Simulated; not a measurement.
A free-standing Janus 1T monolayer of HfOS was put through the program (plane waves). The geometry is the r2SCAN minimum.

The cell:
```
Hf O S
1.0
     3.40334    0.00000    0.00000
    -1.70167    2.94738    0.00000
     0.00000    0.00000   29.85314
Hf O S
1 1 1
Direct
  0.00000 0.00000 0.30968
  0.33333 0.66667 0.33771
  0.66667 0.33333 0.25704
```
The sheet repeats along a and b alone.

The log, with set-up remarks and timings taken out:
```
scf.n_extra_bands = 4 over 19 filled bands (N_el = 38.0): the run solves 23 bands
Pseudopotential: Hf, paw, valence charge 26, recommended cutoff 420 eV
Pseudopotential: O, paw, valence charge 6, recommended cutoff 420 eV
Pseudopotential: S, paw, valence charge 6, recommended cutoff 420 eV
Crystal: 3 atoms, lattice volume = 299.455 Å³
Basis set: ecut = 420 eV, 5871 PW (Γ)
Bands: 23, of which v1, the nominal top of the filled ones, is band 19 counted from 1 (18 counted from 0)
Symmetry: 6 space group operations
Space group: P3m1 (ITA 156)
k-points: 7 of 36 (time reversal used)
[warm-up without exact exchange]
SCF 1 stopped early in 5 iterations: F = -17195.388087 eV  dr2 = 2.21e-5
[exact exchange on]
SCF 2 stopped early in 8 iterations: F = -17194.197481 eV  dr2 = 3.19e-6
hybrid outer 1: dexx = +2.493e-2 eV, tail = 1.01e-3 eV
SCF 3 converged in 7 iterations: F = -17194.197139 eV  dr2 = 1.01e-10
hybrid outer 2: dexx = +2.560e-6 eV, tail = 3.36e-7 eV, Δε = 6.57e-3 eV, ΔF = 1.51e-2 eV/Å
SCF 4 converged in 3 iterations: F = -17194.197139 eV  dr2 = 4.20e-10
hybrid outer 3: dexx = +2.198e-9 eV, tail = 1.31e-9 eV, Δε = 1.36e-4 eV, ΔF = 4.98e-4 eV/Å
NSCF: frozen V_eff on 4 k-points
Free energy (F): -17194.197139 eV
Fermi energy:    -6.573919 eV
--- Forces (eV/Å), atoms counted from 1 ---
  atom   1  Hf      0.00000      0.00000      0.00897
  atom   2  O       0.00000      0.00000    -0.03112
  atom   3  S       0.00000      0.00000      0.02210
--- 2D stress c σ (N/m, compression-positive) ---
        0.043055       0.000000       0.000000
        0.000000       0.043055       0.000000
        0.000000       0.000000       0.000000
  P = ½ c Tr σ = 0.0431 N/m
--- Band table (eV; the first three rows and the last of 7) ---
  k-point 0: bands = […, -12.4296, -12.4296, -12.2456, -8.8309, -6.5739, -6.5739, -2.2190, -2.2190, -1.6715, -1.4996]
  k-point 1: bands = […, -12.6255, -12.2043, -11.8975, -8.6359, -7.9582, -7.1452, -2.5077, -1.4170, -1.2481, -0.7708]
  k-point 2: bands = […, -12.8307, -11.8101, -11.4079, -10.0436, -8.1699, -7.7702, -2.7948, -0.8931, -0.3630, 0.3980]
  k-point 6: bands = […, -12.1974, -12.1103, -11.5965, -9.5804, -9.3552, -8.8999, -1.9446, -1.5093, 0.0442, 1.0216]
```

bands.tsv, columns around the gap (it counts bands from 0):
```tsv
# k_distance	band_14	band_15	band_16	band_17	band_18	band_19	band_20	band_21	band_22
# fermi_ev = -6.573919
# [0, 0, 0] at k_distance = 0.000000
# [0.5, 0, 0] at k_distance = 1.065893
# [0.3333333333, 0.3333333333, 0] at k_distance = 1.681287
# [0, 0.5, 0] at k_distance = 2.296681
# levels_relative_to = fermi_ev
0.000	-5.856	-5.672	-2.257	0.000	0.000	4.355	4.355	4.902	5.074
1.066	-5.083	-4.576	-3.593	-1.997	-1.345	3.707	5.724	6.675	8.507
1.681	-5.536	-5.023	-3.006	-2.781	-2.326	4.629	5.065	6.618	7.596
2.297	-5.083	-4.576	-3.593	-1.997	-1.345	3.707	5.724	6.675	8.507
```
In order the rows are Γ, M, K, M.

**Question.** Reconstruct the input.

**Answer.**
```yaml
crystal:
  # lattice and atoms as above
  periodic: [true, true, false]
kpoints:
  mp_grid: { grid: [6, 6, 1] }
  band_path:
    path:
      - [0.0, 0.0, 0.0]
      - [0.5, 0.0, 0.0]
      - [0.3333333333, 0.3333333333, 0.0]
      - [0.0, 0.5, 0.0]
    npoints: 1
hamiltonian:
  xc: pbe0
scf:
  occupations: { method: fixed }
  n_extra_bands: 4
output:
  forces: true
  stress: true
  eigenvalues: true
```
The exchange loop shows exact exchange. A stress in N/m and a mesh with one point along c mark a sheet. A single point prints forces and stress when the output block asks for them. Close relatives of this functional can't be ruled out from these lines alone. Keys that aren't typed take their defaults; thresholds and the kind of smearing can't be read off these lines.

Run as `dft run input.yaml --threads 4 --pin off --max-ram 5529MiB --backend cpu --events-out ev --progress --plain --runs-dir out`. It took 110 s on 4 threads of Arm Neoverse V1, with other jobs on the host; peak host memory 3.5 GiB.

These are computed values for a spin-unpolarised cell that may be hypothetical; none is a measurement.

No spin-orbit coupling is included; it can move band edges with weight on the heavy atoms by tenths of an eV.

The meshes of the hybrids are coarse, so their gaps aren't converged to the digits shown.
